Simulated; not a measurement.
# LuSe (rocksalt): zero-pressure volume and bulk modulus with revPBE + D3(BJ)

What volume and stiffness does revPBE + D3(BJ) give for LuSe (rocksalt)?

Computed with an electronic-structure code (DFT revPBE + D3(BJ), scalar-relativistic, plane waves, PAW, unless a step's input says otherwise).

1 further run of the same task is left out (for a known fault of the program).

## (1) The system as given

It takes space group Fm-3m (No. 225, cubic). Conventional cell: a = 5.576 Å, b = 5.576 Å, c = 5.576 Å, α = 90.00°, β = 90.00°, γ = 90.00°. Lu (site symmetry m-3m) is surrounded by 6 Se at 2.79 Å. Around Se (site symmetry m-3m) lie 6 Lu at 2.79 Å.

Coordinates:

```xyz
2
Lattice="0.0000 2.7880 2.7880 2.7880 0.0000 2.7880 2.7880 2.7880 0.0000" Properties=species:S:1:pos:R:3 pbc="T T T"
Lu    2.7880    2.7880    2.7880
Se    0.0000    0.0000    0.0000
```

An earlier run on this cell at PBE gave 3.12 GPa at 21.671 Å³/atom (8×8×8 mesh), no gap. The cell is compressed at this level.

## (2) At the given cell

Input file input.yaml:

```yaml
crystal:
  lattice:
    - [0.0, 2.7880013778, 2.7880013778]
    - [2.7880013778, 0.0, 2.7880013778]
    - [2.7880013778, 2.7880013778, 0.0]
  atoms:
    - { symbol: Lu, position: [0.5, 0.5, 0.5] }
    - { symbol: Se, position: [0.0, 0.0, 0.0] }
basis:
  ecutwfc: 420
  ecutrho_ratio: 4
kpoints:
  mp_grid: { grid: [8, 8, 8] }
hamiltonian:
  xc: revpbe
  dispersion: d3bj
scf:
  occupations: { method: gaussian, width: 0.05 }
output:
  forces: true
  stress: true
  eigenvalues: true
```

Command:

```
> dft run input.yaml --threads 4 --pin off --max-ram 6144MiB --backend cpu --events-out ev --progress --plain --runs-dir out
```

Log, shortened:

```text
Warning: RAYON_NUM_THREADS=4 ignored (pool sized by the plan → 4); use --threads N
[...]
Pseudopotentials: kind: paw
Pseudopotential: Lu, paw, valence charge 25, recommended cutoff 420 eV (normal), Lu.paw
Pseudopotential: Se, paw, valence charge 16, recommended cutoff 420 eV (normal), Se.paw
Functional definition: revPBE
[...]
Crystal: 2 atoms, lattice volume = 43.342 Å³
Basis set: ecut = 420 eV, 869 PW (Γ), exchange–correlation on 54×54×54 points (8 copies of the dense FFT grid, shifted against one another)
Bands: 25, of which v1, the nominal top of the filled ones, is band 21 counted from 1 (20 counted from 0)
Symmetry: 48 space group operations
Space group: Fm-3m (ITA 225), of the structure as read, at distance tolerance 3.5e-5 Å
k-points: 29 of 512
[...]
SCF iter   1: F=—  HF=-20219.122136 eV  |F-HF|=—  |Δ(HF+E_count)|=         —  Δρ=1.72e-3  dr2=6.25e-4  ethr=1.77e-3  ⟨swp⟩=5.2  Hψ=3439  notcnv=0
[...]
SCF iter   6: F=-20219.119837 eV  HF=-20219.119837 eV  |F-HF|=2.16e-8  |Δ(HF+E_count)|=   6.64e-9  Δρ=1.75e-5  dr2=2.56e-8  ethr=2.44e-10  ⟨swp⟩=9.0  Hψ=4553  notcnv=0
[...]
SCF converged after 6 iterations
Free energy (F): -20219.119837 eV
[...]
E sigma→0 (E₀):  -20219.118465 eV
Entropy (-TS):   -0.002743 eV (-1.371 meV/atom)
Fermi energy:    16.317740 eV
[...]
--- Forces (eV/Å), atoms counted from 1 ---
  atom   1  Lu     0.00000000    -0.00000000    -0.00000000
  atom   2  Se    -0.00000000     0.00000000     0.00000000
[...]
--- Stress (GPa, compression-positive) ---
       -1.454391      -0.000000       0.000000
        0.000000      -1.454391       0.000000
        0.000000       0.000000      -1.454391
  P = ⅓ Tr σ = -1.4544 GPa (-14.544 kbar)
--- Band table (eV; the first three rows and the last of 29) ---
  k-point 0: bands = ["-41.0555", "-33.0223", "-33.0223", "-33.0090", "-33.0090", "-33.0090", "-11.7337", "-11.7337", "-11.7337", "0.4387", "10.0463", "10.0463", "10.0463", "10.1809", "10.2219", "10.2219", "10.2219", "13.3393", "13.3393", "13.3393", "16.1437", "16.1437", "16.1437", [...]
[...]
```

Run time: 1.1 s. Hardware: 4 threads of Arm Neoverse V1, shared host; peak memory 0.34 GiB.

This gives: volume 21.671 Å³/atom, pressure -1.45 GPa, a metal on this mesh.

## (3) Stepping to 21.461 Å³/atom

Changes to input.yaml since step 2:

```diff
@@ -2,5 +2,5 @@
   lattice:
-    - [0.0, 2.7880013778, 2.7880013778]
-    - [2.7880013778, 0.0, 2.7880013778]
-    - [2.7880013778, 2.7880013778, 0.0]
+    - [0.0, 2.7789613301, 2.7789613301]
+    - [2.7789613301, 0.0, 2.7789613301]
+    - [2.7789613301, 2.7789613301, 0.0]
   atoms:
```

Command:

```
> dft run input.yaml --threads 4 --pin off --max-ram 6144MiB --backend cpu --events-out ev --progress --plain --runs-dir out
```

Log, shortened:

```text
Warning: RAYON_NUM_THREADS=4 ignored (pool sized by the plan → 4); use --threads N
[...]
[... 4 set-up lines as earlier in the session ...]
[...]
Crystal: 2 atoms, lattice volume = 42.922 Å³
Basis set: ecut = 420 eV, 869 PW (Γ), exchange–correlation on 54×54×54 points (8 copies of the dense FFT grid, shifted against one another)
Bands: 25, of which v1, the nominal top of the filled ones, is band 21 counted from 1 (20 counted from 0)
[... 2 set-up lines as earlier in the session ...]
k-points: 29 of 512
[...]
SCF iter   1: F=—  HF=-20219.125185 eV  |F-HF|=—  |Δ(HF+E_count)|=         —  Δρ=1.79e-3  dr2=6.36e-4  ethr=1.77e-3  ⟨swp⟩=5.1  Hψ=3412  notcnv=0
[...]
SCF iter   6: F=-20219.122516 eV  HF=-20219.122516 eV  |F-HF|=1.93e-8  |Δ(HF+E_count)|=   7.37e-8  Δρ=1.81e-5  dr2=2.76e-8  ethr=2.44e-10  ⟨swp⟩=9.2  Hψ=4568  notcnv=0
[...]
SCF converged after 6 iterations
Free energy (F): -20219.122516 eV
[...]
E sigma→0 (E₀):  -20219.121144 eV
Entropy (-TS):   -0.002744 eV (-1.372 meV/atom)
Fermi energy:    16.483672 eV
[...]
--- Forces (eV/Å), atoms counted from 1 ---
  atom   1  Lu     0.00000000    -0.00000000     0.00000000
  atom   2  Se    -0.00000000     0.00000000     0.00000000
[...]
--- Stress (GPa, compression-positive) ---
       -0.588258       0.000000      -0.000000
        0.000000      -0.588258       0.000000
        0.000000       0.000000      -0.588258
  P = ⅓ Tr σ = -0.5883 GPa (-5.883 kbar)
--- Band table (eV; the first three rows and the last of 29) ---
  k-point 0: bands = ["-40.8599", "-32.8584", "-32.8584", "-32.8447", "-32.8447", "-32.8447", "-11.5407", "-11.5407", "-11.5407", "0.5652", "10.2335", "10.2335", "10.2335", "10.3733", "10.4157", "10.4157", "10.4157", "13.5219", "13.5219", "13.5219", "16.3000", "16.3000", "16.3000", [...]
[...]
```

Wall time 1.1 s (4 threads of Arm Neoverse V1, shared host); peak memory 0.35 GiB.

Result: volume 21.461 Å³/atom, pressure -0.59 GPa, a metal on this mesh.

## (4) Stepping to 21.324 Å³/atom

Changes to input.yaml since step 3:

```diff
@@ -2,5 +2,5 @@
   lattice:
-    - [0.0, 2.7789613301, 2.7789613301]
-    - [2.7789613301, 0.0, 2.7789613301]
-    - [2.7789613301, 2.7789613301, 0.0]
+    - [0.0, 2.7730559204, 2.7730559204]
+    - [2.7730559204, 0.0, 2.7730559204]
+    - [2.7730559204, 2.7730559204, 0.0]
   atoms:
```

Command:

```
> dft run input.yaml --threads 4 --pin off --max-ram 6144MiB --backend cpu --events-out ev --progress --plain --runs-dir out
```

Log, shortened:

```text
Warning: RAYON_NUM_THREADS=4 ignored (pool sized by the plan → 4); use --threads N
[...]
[... 4 set-up lines as earlier in the session ...]
[...]
Crystal: 2 atoms, lattice volume = 42.649 Å³
Basis set: ecut = 420 eV, 869 PW (Γ), exchange–correlation on 54×54×54 points (8 copies of the dense FFT grid, shifted against one another)
Bands: 25, of which v1, the nominal top of the filled ones, is band 21 counted from 1 (20 counted from 0)
[... 2 set-up lines as earlier in the session ...]
k-points: 29 of 512
[...]
SCF iter   1: F=—  HF=-20219.125551 eV  |F-HF|=—  |Δ(HF+E_count)|=         —  Δρ=1.76e-3  dr2=6.26e-4  ethr=1.77e-3  ⟨swp⟩=5.2  Hψ=3449  notcnv=0
[...]
SCF iter   6: F=-20219.123019 eV  HF=-20219.123019 eV  |F-HF|=1.61e-8  |Δ(HF+E_count)|=   9.79e-8  Δρ=1.57e-5  dr2=2.18e-8  ethr=2.44e-10  ⟨swp⟩=9.3  Hψ=4572  notcnv=0
[...]
SCF converged after 6 iterations
Free energy (F): -20219.123019 eV
[...]
E sigma→0 (E₀):  -20219.121647 eV
Entropy (-TS):   -0.002745 eV (-1.373 meV/atom)
Fermi energy:    16.593080 eV
[...]
--- Forces (eV/Å), atoms counted from 1 ---
  atom   1  Lu     0.00000000     0.00000000    -0.00000000
  atom   2  Se    -0.00000000    -0.00000000    -0.00000000
[...]
--- Stress (GPa, compression-positive) ---
       -0.000458       0.000000       0.000000
       -0.000000      -0.000458      -0.000000
       -0.000000       0.000000      -0.000458
  P = ⅓ Tr σ = -0.0005 GPa (-0.005 kbar)
--- Band table (eV; the first three rows and the last of 29) ---
  k-point 0: bands = ["-40.7312", "-32.7502", "-32.7502", "-32.7363", "-32.7363", "-32.7363", "-11.4137", "-11.4137", "-11.4137", "0.6487", "10.3566", "10.3566", "10.3566", "10.4999", "10.5432", "10.5432", "10.5432", "13.6426", "13.6426", "13.6426", "16.4030", "16.4030", "16.4030", [...]
[...]
```

It took 1 s on 4 threads of Arm Neoverse V1, shared host; peak memory 0.35 GiB.

Result: volume 21.324 Å³/atom, pressure 0.00 GPa, metallic.

## (5) Volume × 0.98 of the new zero

Changes to input.yaml since step 4:

```diff
@@ -2,5 +2,5 @@
   lattice:
-    - [0.0, 2.7730559204, 2.7730559204]
-    - [2.7730559204, 0.0, 2.7730559204]
-    - [2.7730559204, 2.7730559204, 0.0]
+    - [0.0, 2.7544442461, 2.7544442461]
+    - [2.7544442461, 0.0, 2.7544442461]
+    - [2.7544442461, 2.7544442461, 0.0]
   atoms:
```

Command:

```
> dft run input.yaml --threads 4 --pin off --max-ram 6144MiB --backend cpu --events-out ev --progress --plain --runs-dir out
```

Log, shortened:

```text
Warning: RAYON_NUM_THREADS=4 ignored (pool sized by the plan → 4); use --threads N
[...]
[... 4 set-up lines as earlier in the session ...]
[...]
Crystal: 2 atoms, lattice volume = 41.796 Å³
Basis set: ecut = 420 eV, 869 PW (Γ), exchange–correlation on 54×54×54 points (8 copies of the dense FFT grid, shifted against one another)
Bands: 25, of which v1, the nominal top of the filled ones, is band 21 counted from 1 (20 counted from 0)
[... 2 set-up lines as earlier in the session ...]
k-points: 29 of 512
[...]
SCF iter   1: F=—  HF=-20219.120311 eV  |F-HF|=—  |Δ(HF+E_count)|=         —  Δρ=1.77e-3  dr2=6.24e-4  ethr=1.77e-3  ⟨swp⟩=5.2  Hψ=3484  notcnv=0
[...]
SCF iter   6: F=-20219.117870 eV  HF=-20219.117870 eV  |F-HF|=2.32e-8  |Δ(HF+E_count)|=   8.57e-8  Δρ=2.76e-5  dr2=5.46e-8  ethr=2.44e-10  ⟨swp⟩=8.2  Hψ=5279  notcnv=0
[...]
SCF converged after 6 iterations
Free energy (F): -20219.117870 eV
[...]
E sigma→0 (E₀):  -20219.116493 eV
Entropy (-TS):   -0.002754 eV (-1.377 meV/atom)
Fermi energy:    16.943266 eV
[...]
--- Forces (eV/Å), atoms counted from 1 ---
  atom   1  Lu     0.00000000    -0.00000000    -0.00000000
  atom   2  Se    -0.00000000     0.00000000     0.00000000
[...]
--- Stress (GPa, compression-positive) ---
        1.970794      -0.000000       0.000000
       -0.000000       1.970794       0.000000
        0.000000      -0.000000       1.970794
  P = ⅓ Tr σ = 1.9708 GPa (19.708 kbar)
--- Band table (eV; the first three rows and the last of 29) ---
  k-point 0: bands = ["-40.3203", "-32.4039", "-32.4039", "-32.3893", "-32.3893", "-32.3893", "-11.0082", "-11.0082", "-11.0082", "0.9163", "10.7491", "10.7491", "10.7491", "10.9039", "10.9504", "10.9504", "10.9504", "14.0306", "14.0306", "14.0306", "16.7323", "16.7323", "16.7323", [...]
[...]
```

Wall time 1.2 s (4 threads of Arm Neoverse V1, shared host); peak memory 0.34 GiB.

This gives: volume 20.898 Å³/atom, pressure 1.97 GPa, a metal on this mesh.

## (6) Volume × 1.02 of the new zero

Changes to input.yaml since step 5:

```diff
@@ -2,5 +2,5 @@
   lattice:
-    - [0.0, 2.7544442461, 2.7544442461]
-    - [2.7544442461, 0.0, 2.7544442461]
-    - [2.7544442461, 2.7544442461, 0.0]
+    - [0.0, 2.7914210644, 2.7914210644]
+    - [2.7914210644, 0.0, 2.7914210644]
+    - [2.7914210644, 2.7914210644, 0.0]
   atoms:
```

Command:

```
> dft run input.yaml --threads 4 --pin off --max-ram 6144MiB --backend cpu --events-out ev --progress --plain --runs-dir out
```

Log, shortened:

```text
Warning: RAYON_NUM_THREADS=4 ignored (pool sized by the plan → 4); use --threads N
[...]
[... 4 set-up lines as earlier in the session ...]
[...]
Crystal: 2 atoms, lattice volume = 43.502 Å³
Basis set: ecut = 420 eV, 869 PW (Γ), exchange–correlation on 54×54×54 points (8 copies of the dense FFT grid, shifted against one another)
Bands: 25, of which v1, the nominal top of the filled ones, is band 21 counted from 1 (20 counted from 0)
[... 2 set-up lines as earlier in the session ...]
k-points: 29 of 512
[...]
SCF iter   1: F=—  HF=-20219.120477 eV  |F-HF|=—  |Δ(HF+E_count)|=         —  Δρ=1.72e-3  dr2=6.27e-4  ethr=1.77e-3  ⟨swp⟩=5.2  Hψ=3449  notcnv=0
[...]
SCF iter   7: F=-20219.118204 eV  HF=-20219.118204 eV  |F-HF|=2.95e-9  |Δ(HF+E_count)|=   5.69e-9  Δρ=3.48e-6  dr2=2.89e-9  ethr=1.47e-10  ⟨swp⟩=5.7  Hψ=3405  notcnv=0
[...]
SCF converged after 7 iterations
Free energy (F): -20219.118204 eV
[...]
E sigma→0 (E₀):  -20219.116832 eV
Entropy (-TS):   -0.002742 eV (-1.371 meV/atom)
Fermi energy:    16.255466 eV
[...]
--- Forces (eV/Å), atoms counted from 1 ---
  atom   1  Lu     0.00000000    -0.00000000     0.00000000
  atom   2  Se    -0.00000000    -0.00000000     0.00000000
[...]
--- Stress (GPa, compression-positive) ---
       -1.771551       0.000000      -0.000000
        0.000000      -1.771551       0.000000
       -0.000000      -0.000000      -1.771551
  P = ⅓ Tr σ = -1.7716 GPa (-17.716 kbar)
--- Band table (eV; the first three rows and the last of 29) ---
  k-point 0: bands = ["-41.1291", "-33.0833", "-33.0833", "-33.0701", "-33.0701", "-33.0701", "-11.8064", "-11.8064", "-11.8064", "0.3913", "9.9761", "9.9761", "9.9761", "10.1088", "10.1492", "10.1492", "10.1492", "13.2709", "13.2709", "13.2709", "16.0850", "16.0850", "16.0850", [...]
[...]
```

It took 1.3 s on 4 threads of Arm Neoverse V1, shared host; peak memory 0.35 GiB.

This gives: volume 21.751 Å³/atom, pressure -1.77 GPa, metallic.

## (7) Volume × 0.96 of the new zero

Changes to input.yaml since step 6:

```diff
@@ -2,5 +2,5 @@
   lattice:
-    - [0.0, 2.7914210644, 2.7914210644]
-    - [2.7914210644, 0.0, 2.7914210644]
-    - [2.7914210644, 2.7914210644, 0.0]
+    - [0.0, 2.7355775975, 2.7355775975]
+    - [2.7355775975, 0.0, 2.7355775975]
+    - [2.7355775975, 2.7355775975, 0.0]
   atoms:
```

Command:

```
> dft run input.yaml --threads 4 --pin off --max-ram 6144MiB --backend cpu --events-out ev --progress --plain --runs-dir out
```

Log, shortened:

```text
Warning: RAYON_NUM_THREADS=4 ignored (pool sized by the plan → 4); use --threads N
[...]
[... 4 set-up lines as earlier in the session ...]
[...]
Crystal: 2 atoms, lattice volume = 40.943 Å³
Basis set: ecut = 420 eV, 821 PW (Γ), exchange–correlation on 54×54×54 points (8 copies of the dense FFT grid, shifted against one another)
Bands: 25, of which v1, the nominal top of the filled ones, is band 21 counted from 1 (20 counted from 0)
[... 1 set-up line as earlier in the session ...]
Space group: Fm-3m (ITA 225), of the structure as read, at distance tolerance 3.4e-5 Å
k-points: 29 of 512
[...]
SCF iter   1: F=—  HF=-20219.104204 eV  |F-HF|=—  |Δ(HF+E_count)|=         —  Δρ=1.80e-3  dr2=6.29e-4  ethr=1.77e-3  ⟨swp⟩=5.1  Hψ=3470  notcnv=0
[...]
SCF iter   6: F=-20219.101655 eV  HF=-20219.101655 eV  |F-HF|=2.88e-9  |Δ(HF+E_count)|=   3.95e-8  Δρ=4.69e-6  dr2=2.03e-9  ethr=7.19e-11  ⟨swp⟩=6.9  Hψ=4695  notcnv=0
[...]
SCF converged after 6 iterations
Free energy (F): -20219.101655 eV
[...]
E sigma→0 (E₀):  -20219.100271 eV
Entropy (-TS):   -0.002769 eV (-1.385 meV/atom)
Fermi energy:    17.306856 eV
[...]
--- Forces (eV/Å), atoms counted from 1 ---
  atom   1  Lu     0.00000000    -0.00000000     0.00000000
  atom   2  Se    -0.00000000    -0.00000000    -0.00000000
[...]
--- Stress (GPa, compression-positive) ---
        4.162673      -0.000000       0.000000
       -0.000000       4.162673       0.000000
        0.000000      -0.000000       4.162673
  P = ⅓ Tr σ = 4.1627 GPa (41.627 kbar)
--- Band table (eV; the first three rows and the last of 29) ---
  k-point 0: bands = ["-39.8952", "-32.0435", "-32.0435", "-32.0282", "-32.0282", "-32.0282", "-10.5887", "-10.5887", "-10.5887", "1.1947", "11.1545", "11.1545", "11.1545", "11.3217", "11.3717", "11.3717", "11.3717", "14.4357", "14.4357", "14.4357", "17.0735", "17.0735", "17.0735", [...]
[...]
```

Wall time 1.1 s (4 threads of Arm Neoverse V1, shared host); peak memory 0.35 GiB.

Result: volume 20.471 Å³/atom, pressure 4.16 GPa, metallic.

## (8) Volume × 1.04 of the new zero

Changes to input.yaml since step 7:

```diff
@@ -2,5 +2,5 @@
   lattice:
-    - [0.0, 2.7355775975, 2.7355775975]
-    - [2.7355775975, 0.0, 2.7355775975]
-    - [2.7355775975, 2.7355775975, 0.0]
+    - [0.0, 2.8095476831, 2.8095476831]
+    - [2.8095476831, 0.0, 2.8095476831]
+    - [2.8095476831, 2.8095476831, 0.0]
   atoms:
```

Command:

```
> dft run input.yaml --threads 4 --pin off --max-ram 6144MiB --backend cpu --events-out ev --progress --plain --runs-dir out
```

Log, shortened:

```text
Warning: RAYON_NUM_THREADS=4 ignored (pool sized by the plan → 4); use --threads N
[...]
[... 4 set-up lines as earlier in the session ...]
[...]
Crystal: 2 atoms, lattice volume = 44.355 Å³
Basis set: ecut = 420 eV, 893 PW (Γ), exchange–correlation on 54×54×54 points (8 copies of the dense FFT grid, shifted against one another)
Bands: 25, of which v1, the nominal top of the filled ones, is band 21 counted from 1 (20 counted from 0)
[... 2 set-up lines as earlier in the session ...]
k-points: 29 of 512
[...]
SCF iter   1: F=—  HF=-20219.107135 eV  |F-HF|=—  |Δ(HF+E_count)|=         —  Δρ=1.72e-3  dr2=6.52e-4  ethr=1.77e-3  ⟨swp⟩=5.2  Hψ=3389  notcnv=0
[...]
SCF iter   6: F=-20219.104470 eV  HF=-20219.104470 eV  |F-HF|=2.51e-8  |Δ(HF+E_count)|=   8.47e-8  Δρ=1.46e-5  dr2=2.25e-8  ethr=2.44e-10  ⟨swp⟩=9.2  Hψ=4548  notcnv=0
[...]
SCF converged after 6 iterations
Free energy (F): -20219.104470 eV
[...]
E sigma→0 (E₀):  -20219.103098 eV
Entropy (-TS):   -0.002743 eV (-1.372 meV/atom)
Fermi energy:    15.929752 eV
[...]
--- Forces (eV/Å), atoms counted from 1 ---
  atom   1  Lu     0.00000000    -0.00000000    -0.00000000
  atom   2  Se    -0.00000000    -0.00000000    -0.00000000
[...]
--- Stress (GPa, compression-positive) ---
       -3.361854       0.000000       0.000000
        0.000000      -3.361854       0.000000
        0.000000       0.000000      -3.361854
  P = ⅓ Tr σ = -3.3619 GPa (-33.619 kbar)
--- Band table (eV; the first three rows and the last of 29) ---
  k-point 0: bands = ["-41.5142", "-33.4050", "-33.4050", "-33.3924", "-33.3924", "-33.3924", "-12.1863", "-12.1863", "-12.1863", "0.1433", "9.6068", "9.6068", "9.6068", "9.7296", "9.7673", "9.7673", "9.7673", "12.9143", "12.9143", "12.9143", "15.7776", "15.7776", "15.7776", "16.1155", "16.6544"]
[...]
```

It took 1.1 s on 4 threads of Arm Neoverse V1, shared host; peak memory 0.35 GiB.

This gives: volume 22.177 Å³/atom, pressure -3.36 GPa, no gap.

## (9) Energy and pressure against volume

Energies have the smearing extrapolated to zero and count from the lowest point.

```csv
volume (Å³/atom),energy (meV/atom),pressure (GPa)
20.471,10.69,4.16
20.898,2.58,1.97
21.324,0.00,0.00
21.751,2.41,-1.77
22.177,9.27,-3.36
```

volume (Å³/atom), energy (meV/atom) and a bar:
```
    20.47       10.7 ##############################
    20.90        2.6 #######
    21.32        0.0 
    21.75        2.4 #######
    22.18        9.3 ##########################
```

## (10) Outcome

```
         quantity           value
               V0  21.324 Å³/atom
               B0          93 GPa
  gap on the mesh    none (metal)
dispersion energy   -835 meV/atom
      time in all           7.9 s
```

revPBE + D3(BJ) puts the minimum at 21.32 Å³/atom, -1.6 % from the cell given, which stood at 3.1 GPa under PBE, with a bulk modulus of 93 GPa. The PAW datasets were made for PBE. Spin polarisation wasn't allowed in this run. Spin–orbit coupling is left out, though the cell holds Lu; it splits the 4f levels.
